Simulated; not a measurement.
input.yaml

```yaml
crystal:
  lattice:
    - [-1.5274112636, 1.5274112636, 1.5274112636]
    - [1.5274112636, -1.5274112636, 1.5274112636]
    - [1.5274112636, 1.5274112636, -1.5274112636]
  atoms:
    - { symbol: Ru, position: [0.0, 0.0, 0.0] }
hamiltonian:
  xc: pbe
  pseudopotentials:
    kind: paw_fr
    paw:
      Ru: "pseudopotentials/Ru.paw"
basis:
  ecutwfc: 420
  fft_grid_basis: typed
kpoints:
  mp_grid: { grid: [14, 14, 14], shift: [0, 0, 0] }
magnetization:
  noncollinear: true
  spin_orbit: true
scf:
  occupations: { method: fermi_dirac, width: 0.1 }
```

Terminal output

```
Engine: dft, x86_64-unknown-linux-gnu
Pseudopotentials: kind: paw_fr
Pseudopotential: Ru, paw_fr, valence charge 16, recommended cutoff 420 eV (normal) 
Functional definition: PBE
  parameter kappa = 0.804
  parameter beta = 0.06672455060314922
  exchange = pbe_x(kappa = kappa, mu = beta*pi^2/3)
  correlation = pbe_c(beta = beta)
non-collinear run that drives no moment, with spin-orbit: no starting moment large enough to seed its density (crystal.atoms[].spin), no starting occupations that ask for one, no magnetisation constraint and no magnetic field, so the semilocal B_xc is pinned to zero
Crystal: 1 atoms, lattice volume = 14.254 Å³
Basis set: ecut = 420 eV, 321 PW (Γ)
Bands: 24, of which v1, the nominal top of the filled ones, is band 16 counted from 1 (15 counted from 0)
Symmetry: 48 space group operations + 48 with time reversal
Magnetic group: BNS 229.141 (UNI 1643), of the structure as read, at distance tolerance 2.4e-5 Å
k-points: 104 of 2744
Projection manifold: j_resolved (fully-relativistic pseudo-atomic orbitals)
Non-local potential: Ru, projectors of the file, l = 0: 3, l = 1: 4, l = 2: 4, l = 3: 2
PAW form: soft (Blöchl's): semilocal exchange-correlation on the pseudo side does not see the compensation charge
PAW one-centre angular grid: Ru, 590 points (default); XC on 64 Gauss nodes
Initial density: superposition of atomic densities (chi_scale 0.1, normalization cell)
Initial wavefunctions: pseudopotential atomic-orbital guess
Functional: x = pbe(κ = 0.804, μ = 0.2195149727645171), c = pbe(β = 0.06672455060314922)
SCF iter   1: F=—  HF=-5880.243515 eV  |F-HF|=—  |Δ(HF+E_count)|=         —  Δρ=1.14e-1  dr2=1.82e0  dr2_m=0.00e0 (ungated)  ethr=3.10e-3  |M|=0.00e0 ∫|m|=0.00e0 μB  |m|>n=0.0e0 m-floor=0.0e0 τ_xc=0.0e0  β_m=0.30  ⟨swp⟩=6.5  Hψ=6298  notcnv=0  defer=24
SCF iter   2: F=—  HF=-5879.733267 eV  |F-HF|=—  |Δ(HF+E_count)|=   5.10e-1  Δρ=4.27e-2  dr2=2.12e-1  dr2_m=0.00e0 (ungated)  ethr=3.10e-3  |M|=0.00e0 ∫|m|=0.00e0 μB  |m|>n=0.0e0 m-floor=0.0e0 τ_xc=0.0e0  β_m=0.37  ⟨swp⟩=2.7  Hψ=2689  notcnv=0  defer=112
SCF iter   3: F=—  HF=-5879.676954 eV  |F-HF|=—  |Δ(HF+E_count)|=   5.63e-2  Δρ=1.55e-2  dr2=1.09e-2  dr2_m=0.00e0 (ungated)  ethr=1.33e-3  |M|=0.00e0 ∫|m|=0.00e0 μB  |m|>n=0.0e0 m-floor=0.0e0 τ_xc=0.0e0  β_m=0.63  ⟨swp⟩=2.0  Hψ=1938  notcnv=0  defer=112
SCF iter   4: F=—  HF=-5879.674430 eV  |F-HF|=—  |Δ(HF+E_count)|=   2.52e-3  Δρ=1.38e-3  dr2=2.41e-4  dr2_m=0.00e0 (ungated)  ethr=6.80e-5  |M|=0.00e0 ∫|m|=0.00e0 μB  |m|>n=0.0e0 m-floor=0.0e0 τ_xc=0.0e0  β_m=0.77  ⟨swp⟩=2.0  Hψ=2026  notcnv=0  defer=112
SCF iter   5: F=—  HF=-5879.674359 eV  |F-HF|=—  |Δ(HF+E_count)|=   7.09e-5  Δρ=9.56e-5  dr2=3.96e-7  dr2_m=0.00e0 (ungated)  ethr=1.50e-6  |M|=0.00e0 ∫|m|=0.00e0 μB  |m|>n=0.0e0 m-floor=0.0e0 τ_xc=0.0e0  β_m=0.87  ⟨swp⟩=2.8  Hψ=1999  notcnv=0  defer=112
SCF iter   6: F=—  HF=-5879.674359 eV  |F-HF|=—  |Δ(HF+E_count)|=   1.03e-8  Δρ=7.50e-6  dr2=5.73e-9  dr2_m=0.00e0 (ungated)  ethr=6.25e-10  |M|=0.00e0 ∫|m|=0.00e0 μB  |m|>n=0.0e0 m-floor=0.0e0 τ_xc=0.0e0  β_m=0.89  ⟨swp⟩=2.4  Hψ=2584  notcnv=0
SCF iter   7: F=-5879.674359 eV  HF=-5879.674359 eV  |F-HF|=5.46e-12  |Δ(HF+E_count)|=  5.88e-10  Δρ=5.05e-7  dr2=8.73e-12  dr2_m=0.00e0 (ungated)  ethr=3.58e-11  |M|=0.00e0 ∫|m|=0.00e0 μB  |m|>n=0.0e0 m-floor=0.0e0 τ_xc=0.0e0  ⟨swp⟩=1.1  Hψ=3879  notcnv=0
SCF 1 converged in 7 iterations: F = -5879.674359 eV  dr2 = 8.73e-12
SCF converged after 7 iterations
Magnetization: |M| = 0.0000 μB,  M = (+0.0000, +0.0000, +0.0000) μB
Absolute magnetization: 0.0000 μB (∫|m|)
  site 0: m = (+0.0000, +0.0000, +0.0000) μB, |m| = 0.0000 μB  (R = 1.09 Å)
Free energy (F): -5879.674359 eV
Harris-Foulkes:  -5879.674359 eV  (|F-HF|=5.46e-12)
Internal energy: -5879.610611 eV  (E = F + TS)
E sigma→0 (E₀):  -5879.642485 eV
Entropy (-TS):   -0.063748 eV (-63.748 meV/atom)
Fermi energy:    22.316158 eV
--- Per-component energies (eV) ---
  E_band       = -71.039266
  E_kinetic    = 513.350524
  E_local      = -1309.793597  (includes V_loc(G=0)·N_el)
  E_nonlocal   = 343.796791
  E_hartree    = 421.045774
  E_xc         = -189.887460
  E_vxc        = -238.331781  (∫ρ·V_xc dr)
  E_paw        = -3462.358250  (= ΣΔE_a)
  E_vpaw       = -222.152545  (= ΣTr[D̂ρ^β])
  E_aug_tail   = -0.000191  (compensation charges beyond the density's cutoff)
  E_ewald      = -2195.764203
  E_smearing   = -0.063748  (= −TS)
  E_closure    = 0.000000  (closes the sum)
  Σ components = -5879.674359   (vs F -5879.674359, Δ=0.00e0)
```

Command:

```sh
dft run input.yaml --threads 1 --pin off --max-ram 3584MiB --backend cpu --events-out ev --progress --plain --runs-dir out
```

On 1 thread of Intel(R) Xeon(R) Platinum 8259CL CPU @ 2.50GHz (Skylake/Cascade Lake) (shared host) this took about 6.3 s of wall time and 6.2 s of CPU time.
